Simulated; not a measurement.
Below is a relaxed structure of ZnSe2. The cell was found from a structure generator's guess, not taken from experiment.

Method: DFT PBE, scalar-relativistic, plane waves, PAW. Cutoff 420 eV, Γ-centred mesh, Gaussian smearing, no spin polarisation.

```
Zn Se
1.0
     4.15671    0.00000    0.00000
     0.00000    4.15671    0.00000
     0.00000    0.00000    3.80826
Zn Se
1 2
Direct
  0.00000 0.00000 0.00000
  0.50000 0.00000 0.50000
  0.00000 0.50000 0.50000
```

Formation energies are uncorrected and refer to the elements' standard structures at the same level.

**Question.** What space group does it have?

**Answer.** P4/mmm (No. 123). Conventional cell: a = 4.157 Å, c = 3.808 Å. Zn is surrounded by 8 Se at 2.82 Å; Se is surrounded by 4 Zn at 2.82 Å and 4 Se at 2.94 Å.

**Question.** How far does it lie from the elements in energy?

**Answer.** +0.06 eV/atom. It can't be a ground state, since the elements alone are lower.

**Question.** Is it a metal?

**Answer.** Yes, bands cross the Fermi level on the 12×12×12 mesh.

The last run used a 12×12×12 mesh for its 3-atom cell and Gaussian smearing of 0.10 eV. The reference form of Se is held partly by dispersion forces, which this level lacks. A structure relaxed within its symmetry needn't be a true minimum. Another cell of ZnSe2 relaxed alike, in Pnnm, lies 0.36 eV/atom lower, so this cell isn't the stable form at this level.

Wall time of the runs, where recorded: PBE single point (3 atoms), 2 s; PBE cell relaxation (3 runs, 3 to 6 atoms), 15 s to 5.7 min each. They ran on one thread of Intel Xeon at 2.7 GHz. Launch command: `dft run input.yaml --threads 1 --pin off --max-ram 2560MiB --backend cpu --events-out ev --progress --plain --runs-dir out`. This isn't a like-for-like benchmark. The hosts were shared, and the program was a development build.
